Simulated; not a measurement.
input.yaml

```yaml
crystal:
  lattice:
    - [-1.6155589865, 1.6155184972, 1.222620664]
    - [1.6155184972, -1.6155589865, 1.222620664]
    - [3.0114698844, 3.0114698844, -1.2226948202]
  atoms:
    - { symbol: Fe, position: [1.16766e-05, 0.9999883234, 1.0], spin: 2.516 }
    - { symbol: Fe, position: [0.7499883234, 0.2500116766, 0.5], spin: 2.516 }
hamiltonian:
  xc: pbe
  pseudopotentials:
    kind: paw
    paw:
      Fe: "pseudopotentials/Fe.paw"
basis:
  ecutwfc: 420
  fft_grid_basis: typed
kpoints:
  mp_grid: { grid: [24, 24, 12], shift: [0, 0, 0] }
magnetization:
  spin_polarized: true
scf:
  occupations: { method: fermi_dirac, width: 0.05 }
output:
  write_density: true
  write_potential: true
  elf: true
  volumetric_format: npy
```

and its output:

```
Engine: dft, x86_64-unknown-linux-gnu
Pseudopotentials: kind: paw
Pseudopotential: Fe, paw, valence charge 16, recommended cutoff 420 eV (normal) 
Functional definition: PBE
  parameter kappa = 0.804
  parameter beta = 0.06672455060314922
  exchange = pbe_x(kappa = kappa, mu = beta*pi^2/3)
  correlation = pbe_c(beta = beta)
Crystal: 2 atoms, lattice volume = 23.793 Å³
Basis set: ecut = 420 eV, 457 PW (Γ)
Bands: 23, of which v1, the nominal top of the filled ones, is band 16 counted from 1 (15 counted from 0)
Symmetry: 4 space group operations
Space group: C2/c (ITA 15), of the structure as read, at distance tolerance 2.9e-5 Å
Magnetic group: BNS 15.85 (UNI 92), of the structure as read, at distance tolerance 2.9e-5 Å
k-points: 1814 of 6912
Non-local potential: Fe, projectors of the file, l = 0: 3, l = 1: 2, l = 2: 3, l = 3: 1
PAW form: soft (Blöchl's): semilocal exchange-correlation on the pseudo side does not see the compensation charge
PAW one-centre angular grid: Fe, 590 points (default); XC on 64 Gauss nodes
Initial density: superposition of atomic densities (chi_scale 0.1, normalization cell)
Starting moments: Σ|m| = 5.032 μB on 2 of 2 sites
Initial wavefunctions: pseudopotential atomic-orbital guess
Functional: x = pbe(κ = 0.804, μ = 0.2195149727645171), c = pbe(β = 0.06672455060314922)
SCF iter   1: F=—  HF=-8960.571656 eV  |F-HF|=—  |Δ(HF+E_count)|=         —  Δρ=7.01e-2 (↑5.66e-2 ↓7.01e-2)  dr2=2.32e0  dr2_m=9.11e-2  M=4.479 μB ∫|m|=4.546 μB  β_m=0.30  ethr=3.10e-3  ⟨swp⟩=5.0  Hψ=309270  notcnv=0
Mixer restart at iter 1: flushing history
SCF iter   2: F=—  HF=-8959.826804 eV  |F-HF|=—  |Δ(HF+E_count)|=   7.45e-1  Δρ=5.30e-2 (↑2.09e-2 ↓5.30e-2)  dr2=2.20e-1  dr2_m=2.86e-1  M=4.895 μB ∫|m|=5.001 μB  β_m=0.37  ethr=3.10e-3  ⟨swp⟩=2.6  Hψ=150342  notcnv=0  defer=4316
SCF iter   3: F=—  HF=-8960.129590 eV  |F-HF|=—  |Δ(HF+E_count)|=   3.03e-1  Δρ=4.23e-2 (↑4.23e-2 ↓2.84e-2)  dr2=3.84e-2  dr2_m=2.61e-1  M=5.038 μB ∫|m|=5.185 μB  β_m=0.68  ethr=6.88e-4  ⟨swp⟩=2.0  Hψ=121087  notcnv=0  defer=4316
SCF iter   4: F=—  HF=-8960.674762 eV  |F-HF|=—  |Δ(HF+E_count)|=   5.45e-1  Δρ=1.97e-2 (↑1.97e-2 ↓7.26e-3)  dr2=3.76e-2  dr2_m=3.70e-2  M=5.004 μB ∫|m|=5.204 μB  β_m=0.84  ethr=1.20e-4  ⟨swp⟩=2.9  Hψ=179668  notcnv=0  defer=4316
SCF iter   5: F=—  HF=-8960.729938 eV  |F-HF|=—  |Δ(HF+E_count)|=   5.52e-2  Δρ=7.68e-4 (↑7.68e-4 ↓6.82e-4)  dr2=5.05e-5  dr2_m=8.57e-5  M=4.958 μB ∫|m|=5.191 μB  β_m=0.80  ethr=1.17e-4  ⟨swp⟩=2.3  Hψ=150179  notcnv=0  defer=4592
SCF iter   6: F=—  HF=-8960.731311 eV  |F-HF|=—  |Δ(HF+E_count)|=   1.37e-3  Δρ=1.68e-3 (↑1.68e-3 ↓1.07e-3)  dr2=9.95e-4  dr2_m=3.56e-5  M=4.950 μB ∫|m|=5.181 μB  β_m=0.87  ethr=1.58e-7  ⟨swp⟩=2.0  Hψ=151731  notcnv=0  defer=4578
SCF iter   7: F=—  HF=-8960.731123 eV  |F-HF|=—  |Δ(HF+E_count)|=   1.88e-4  Δρ=1.73e-4 (↑1.73e-4 ↓1.28e-4)  dr2=7.19e-7  dr2_m=4.78e-6  M=4.955 μB ∫|m|=5.188 μB  β_m=0.80  ethr=1.58e-7  ⟨swp⟩=2.0  Hψ=151236  notcnv=0  defer=4578
SCF iter   8: F=—  HF=-8960.731126 eV  |F-HF|=—  |Δ(HF+E_count)|=   3.01e-6  Δρ=5.16e-5 (↑5.16e-5 ↓3.55e-5)  dr2=8.71e-8  dr2_m=3.96e-7  M=4.955 μB ∫|m|=5.188 μB  β_m=0.90  ethr=2.25e-9  ⟨swp⟩=2.1  Hψ=122708  notcnv=0  defer=4578
SCF iter   9: F=—  HF=-8960.731126 eV  |F-HF|=—  |Δ(HF+E_count)|=   3.03e-8  Δρ=6.76e-6 (↑3.12e-6 ↓6.76e-6)  dr2=2.85e-9  dr2_m=4.86e-9  M=4.955 μB ∫|m|=5.188 μB  β_m=0.95  ethr=2.72e-10  ⟨swp⟩=2.5  Hψ=136961  notcnv=0  defer=4578
SCF iter  10: F=-8960.731126 eV  HF=-8960.731126 eV  |F-HF|=2.58e-10  |Δ(HF+E_count)|=  2.24e-10  Δρ=9.12e-7 (↑9.12e-7 ↓4.25e-7)  dr2=2.79e-10  dr2_m=1.69e-11  M=4.955 μB ∫|m|=5.188 μB  ethr=8.89e-12  ⟨swp⟩=3.6  Hψ=266143  notcnv=0
SCF 1 converged in 10 iterations: F = -8960.731126 eV  dr2 = 2.79e-10
SCF converged after 10 iterations
Magnetization: 4.9552 μB (18.4776 up, 13.5224 down)
Absolute magnetization: 5.1884 μB (∫|ρ↑−ρ↓|, with the PAW one-centre terms)
Spin contamination: 0.0862 ħ² per cell (⟨S²⟩ above its minimum at these occupations)
Per-site moments (μB) at R_I (Å): [(2.515071354653937, 1.0086620480765558), (2.5150713546539367, 1.0086620480765558)]
Free energy (F): -8960.731126 eV
Harris-Foulkes:  -8960.731126 eV  (|F-HF|=2.58e-10)
Internal energy: -8960.717702 eV  (E = F + TS)
E sigma→0 (E₀):  -8960.724414 eV
Entropy (-TS):   -0.013424 eV (-6.712 meV/atom)
Fermi energy:    17.641679 eV
--- Per-component energies (eV) ---
  E_band       = -451.296484
  E_kinetic    = 698.576549
  E_local      = -4255.877699  (includes V_loc(G=0)·N_el)
  E_nonlocal   = 440.215792
  E_hartree    = 1784.267979
  E_xc         = -234.765948
  E_vxc        = -302.234864  (∫ρ·V_xc dr)
  E_paw        = -2734.435772  (= ΣΔE_a)
  E_vpaw       = -600.512523  (= ΣTr[D̂ρ^β])
  E_aug_tail   = 0.001708  (compensation charges beyond the density's cutoff)
  E_ewald      = -4658.700313
  E_smearing   = -0.013424  (= −TS)
  E_closure    = 0.000000  (closes the sum)
  Σ components = -8960.731126   (vs F -8960.731126, Δ=0.00e0)
--- Band table (eV; the first three rows and the last of 3628) ---
  k-point 0 ↑: bands = ["-70.5599", "-70.4995", "-36.7833", "-36.4532", "-36.4216", "-36.3860", "-36.3552", "-36.3530", "9.2279", "12.8377", "14.8551", "14.9888", "15.6255", "15.6773", "15.7963", "15.8051", "16.4929", "16.5225", "17.2465", "17.2626", "23.4927", "36.9696", "40.0719"]
  k-point 1 ↑: bands = ["-70.5589", "-70.5005", "-36.7772", "-36.4524", "-36.4279", "-36.3882", "-36.3541", "-36.3527", "9.2915", "12.8163", "14.8389", "14.9884", "15.6033", "15.6829", "15.7977", "15.8240", "16.4699", "16.5432", "17.0155", "17.2586", "23.8575", "37.0433", "39.5393"]
  k-point 2 ↑: bands = ["-70.5559", "-70.5035", "-36.7594", "-36.4501", "-36.4462", "-36.3939", "-36.3518", "-36.3516", "9.4807", "12.7398", "14.7968", "14.9904", "15.5446", "15.7014", "15.7781", "15.8689", "16.4053", "16.4949", "16.6017", "17.2443", "24.8107", "37.2569", "38.2219"]
  k-point 1813 ↓: bands = ["-67.5323", "-67.5323", "-33.8674", "-33.8674", "-33.5739", "-33.5739", "-33.5257", "-33.5257", "14.2103", "14.2103", "15.9094", "15.9094", "18.2373", "18.2373", "19.2511", "19.2511", "20.1280", "20.1280", "20.1377", "20.1377", "26.1815", "26.1815", "34.9144"]
```

Launched by

```sh
dft run input.yaml --threads 1 --pin off --max-ram 3584MiB --backend cpu --events-out ev --progress --plain --runs-dir out
```

On 1 thread of Intel(R) Xeon(R) Platinum 8259CL CPU @ 2.50GHz (Skylake/Cascade Lake) (shared host) this took about 210 s of wall time and 210 s of CPU time.
